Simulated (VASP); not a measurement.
Crystal: InGaAs2.

```xyz
16
Lattice="0.0000 5.8600 5.8600 5.8600 0.0000 5.8600 5.8600 5.8600 0.0000" Properties=species:S:1:pos:R:3 pbc="T T T"
In    0.0000    0.0000    0.0000
In    2.9300    0.0000    2.9300
In    2.9300    2.9300    5.8600
In    5.8600    5.8600    5.8600
Ga    2.9300    2.9300    0.0000
Ga    5.8600    2.9300    2.9300
Ga    0.0000    2.9300    2.9300
Ga    2.9300    5.8600    2.9300
As    1.4650    1.4650    1.4650
As    4.3950    4.3950    1.4650
As    4.3950    1.4650    4.3950
As    7.3250    4.3950    4.3950
As    1.4650    4.3950    4.3950
As    4.3950    7.3250    4.3950
As    4.3950    4.3950    7.3250
As    7.3250    7.3250    7.3250
```

The cell comes from a database or a generator and needn't be the stable form of this composition.

```yaml
Program: VASP 6.6.1
Task: relaxation of cell and atoms
Functional: PBE
Potentials_or_basis: VASP PAW PBE potentials, release 64 (In_d, Ga_d, As)
Cutoff: 520 eV
k_mesh: 4 × 4 × 4
Occupations: gaussian, width 0.03 eV
Spin: no spin polarisation
```

At the start: pressure 4.4 GPa; volume 25.15 Å³/atom.

Question: How do energy, volume and symmetry change on relaxing?

Answer: Over 9 steps the energy falls by 52.6 meV/atom and the volume is 26.67 Å³/atom (+6.0 %); space group Ima2 (No. 46, to 0.05 Å).

The path:
```csv
step,energy change (eV),largest force (eV/Å),pressure (GPa),volume (Å³)
1,0.0000,1.4194,4.35,402.46
2,-0.6786,0.4181,-1.76,443.61
3,-0.7019,0.5331,-0.96,436.60
4,-0.8137,0.2571,-0.39,430.52
5,-0.8398,0.0807,0.13,425.82
6,-0.8398,0.0773,0.10,426.04
7,-0.8418,0.0360,-0.03,426.99
8,-0.8418,0.0314,-0.06,427.18
9,-0.8422,0.0088,0.00,426.70
```

Final structure:
```xyz
16
Lattice="0.0000 5.9767 5.9767 5.9674 -0.0026 5.9793 5.9674 5.9793 -0.0026" Properties=species:S:1:pos:R:3 pbc="T T T"
In    5.9682   11.9515    5.9785
In    8.9447    5.9780    2.9870
In    8.9447    8.9663    5.9753
In    5.9682    5.9812    5.9721
Ga    8.9476    2.9870    5.9780
Ga    5.9694    8.9635    8.9665
Ga    5.9694    2.9872    8.9661
Ga    8.9476    5.9753    8.9663
As    1.4911    1.6093    1.4948
As    4.4225    4.4296    1.5471
As    4.5372    1.5541    4.4226
As    7.4585    4.3674    4.4819
As    1.4911    4.4819    4.3674
As    4.4225    7.5264    4.4270
As    4.5372    4.4199    7.5334
As    7.4585    7.4714    7.5860
```

Run time: the PBE cell relaxation behind this (16 atoms in its input) needed 58 min on one MPI rank of AMD EPYC 9R45 (Zen 5). Command: `mpirun -np 1 vasp_std > vasp.out`. The host was shared with other jobs.
